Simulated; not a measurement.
Molecular dynamics of BN

Input:

```yaml
crystal:
  lattice:
    - [7.53, 0.0, 0.0]
    - [-3.765, 6.521171, 0.0]
    - [0.0, 0.0, 13.0]
  atoms:
    - { symbol: B, position: [0.0, 0.0, 0.0769231] }
    - { symbol: "N", position: [0.22222222, 0.11111111, 0.0769231] }
    - { symbol: B, position: [1.0e-08, 0.33333334, 0.0769231] }
    - { symbol: "N", position: [0.22222223, 0.44444445, 0.0769231] }
    - { symbol: B, position: [1.0e-08, 0.66666668, 0.0769231] }
    - { symbol: "N", position: [0.22222223, 0.7777778, 0.0769231] }
    - { symbol: B, position: [0.33333333, 0.0, 0.0769231] }
    - { symbol: "N", position: [0.55555555, 0.11111111, 0.0769231] }
    - { symbol: B, position: [0.33333333, 0.33333334, 0.0769231] }
    - { symbol: "N", position: [0.55555555, 0.44444445, 0.0769231] }
    - { symbol: B, position: [0.33333334, 0.66666668, 0.0769231] }
    - { symbol: "N", position: [0.55555556, 0.7777778, 0.0769231] }
    - { symbol: B, position: [0.66666665, 0.0, 0.0769231] }
    - { symbol: "N", position: [0.88888887, 0.11111111, 0.0769231] }
    - { symbol: B, position: [0.66666666, 0.33333334, 0.0769231] }
    - { symbol: "N", position: [0.88888888, 0.44444445, 0.0769231] }
    - { symbol: B, position: [0.66666667, 0.66666668, 0.0769231] }
    - { symbol: "N", position: [0.88888889, 0.7777778, 0.0769231] }
basis:
  ecutwfc: 420.0
kpoints:
  mp_grid: { grid: [2, 2, 1] }
hamiltonian:
  xc: pbe
scf:
  occupations: { method: fermi_dirac, width: 0.05 }
  lower_state_search: "off"
md:
  timestep: 1
  n_steps: 90
  ensemble: nve
  temperature: 1400.0
  initial_velocities: maxwell_boltzmann
  seed: 193424
```

Run as:

```bash
$ dft run input.yaml --threads 1 --pin off --max-ram 3072MiB --backend cpu --events-out ev --progress --plain --runs-dir out
```

It starts from a relaxed structure.

Output, in part (step lines):

```
md step     0: t =     0.00 fs  T =  1400.0 K  F+E_penalty+E_count = -4881.84448694 eV  E_kin = 3.076388 eV  conserved = -4878.76809897 eV  (6 SCF iters)
md step     1: t =     1.00 fs  T =  1358.9 K  F+E_penalty+E_count = -4881.75344256 eV  E_kin = 2.986100 eV  conserved = -4878.76734216 eV  (8 SCF iters)
md step     2: t =     2.00 fs  T =  1242.5 K  F+E_penalty+E_count = -4881.49475194 eV  E_kin = 2.730211 eV  conserved = -4878.76454076 eV  (8 SCF iters)
md step     3: t =     3.00 fs  T =  1071.0 K  F+E_penalty+E_count = -4881.11358869 eV  E_kin = 2.353397 eV  conserved = -4878.76019158 eV  (8 SCF iters)
md step     4: t =     4.00 fs  T =   875.4 K  F+E_penalty+E_count = -4880.67888957 eV  E_kin = 1.923598 eV  conserved = -4878.75529175 eV  (8 SCF iters)
md step     5: t =     5.00 fs  T =   690.1 K  F+E_penalty+E_count = -4880.26762175 eV  E_kin = 1.516488 eV  conserved = -4878.75113326 eV  (5 SCF iters)
md step     6: t =     6.00 fs  T =   544.3 K  F+E_penalty+E_count = -4879.94488331 eV  E_kin = 1.196062 eV  conserved = -4878.74882144 eV  (4 SCF iters)
md step     7: t =     7.00 fs  T =   454.3 K  F+E_penalty+E_count = -4879.74709071 eV  E_kin = 0.998332 eV  conserved = -4878.74875854 eV  (3 SCF iters)
[... lines left out ...]
md step    89: t =    89.00 fs  T =   489.2 K  F+E_penalty+E_count = -4879.82714917 eV  E_kin = 1.074933 eV  conserved = -4878.75221632 eV  (3 SCF iters)
md step    90: t =    90.00 fs  T =   529.4 K  F+E_penalty+E_count = -4879.91652897 eV  E_kin = 1.163321 eV  conserved = -4878.75320782 eV  (8 SCF iters)
```

The steps, from the saved trajectory:

| time (fs) | T (K) | potential energy less start (eV) | conserved less start (meV/atom) |
| --- | --- | --- | --- |
| 0.0 | 1400 | 0.000 | 0.00 |
| 3.0 | 1071 | 0.731 | 0.44 |
| 6.0 | 544 | 1.900 | 1.07 |
| 9.0 | 433 | 2.141 | 0.83 |
| 12.0 | 560 | 1.856 | 0.54 |
| 15.0 | 601 | 1.766 | 0.60 |
| 18.0 | 587 | 1.801 | 0.76 |
| 21.0 | 685 | 1.585 | 0.75 |
| 24.0 | 868 | 1.178 | 0.47 |
| 27.0 | 868 | 1.177 | 0.44 |
| 30.0 | 660 | 1.639 | 0.72 |
| 33.0 | 526 | 1.937 | 0.84 |
| 36.0 | 600 | 1.772 | 0.71 |
| 39.0 | 750 | 1.437 | 0.54 |
| 42.0 | 780 | 1.371 | 0.46 |
| 45.0 | 620 | 1.726 | 0.64 |
| 48.0 | 468 | 2.064 | 0.87 |
| 51.0 | 540 | 1.903 | 0.71 |
| 54.0 | 705 | 1.538 | 0.54 |
| 57.0 | 773 | 1.388 | 0.54 |
| 60.0 | 719 | 1.508 | 0.60 |
| 63.0 | 629 | 1.708 | 0.77 |
| 66.0 | 673 | 1.610 | 0.73 |
| 69.0 | 800 | 1.327 | 0.48 |
| 72.0 | 792 | 1.346 | 0.57 |
| 75.0 | 731 | 1.483 | 0.77 |
| 78.0 | 797 | 1.335 | 0.61 |
| 81.0 | 840 | 1.238 | 0.45 |
| 84.0 | 697 | 1.556 | 0.58 |
| 87.0 | 505 | 1.983 | 0.85 |
| 90.0 | 529 | 1.928 | 0.83 |

All steps were run. The conserved energy stayed within 1.1 meV per atom of its start (net change 0.83 meV per atom), so the integration is sound. The temperature averaged 0.48 of the 1400 K drawn at the start: a run that starts near a minimum puts about half its kinetic energy into the potential. A run of 0.09 ps of so small a system gives no equilibrium averages. Limits of this set-up: slab without dipole correction.

Mean squared displacements from the first frame to the last, about the centre of mass: B 0.01 Å², N 0.01 Å².

Last frame:

```xyz
18
Lattice="7.5300 0.0000 0.0000 -3.7650 6.5212 0.0000 0.0000 0.0000 13.0000" Properties=species:S:1:pos:R:3
B -0.115 -0.027 0.963
N 1.246 0.687 0.994
B -1.203 2.132 1.110
N 0.054 2.804 1.018
B -2.405 4.362 0.950
N -1.265 5.120 0.899
B 2.521 0.046 1.075
N 3.763 0.791 1.023
B 1.301 2.083 0.976
N 2.551 2.955 0.949
B -0.057 4.338 1.067
N 1.179 5.047 0.943
B 4.996 -0.071 1.030
N 6.181 0.734 0.901
B 3.757 2.297 0.956
N 5.092 2.911 1.089
B 2.548 4.374 1.049
N 3.753 5.057 1.049
```

Run time: 8.5 min on 1 thread of Arm Neoverse V1, with other jobs on the host, peak memory 0.73 GiB.
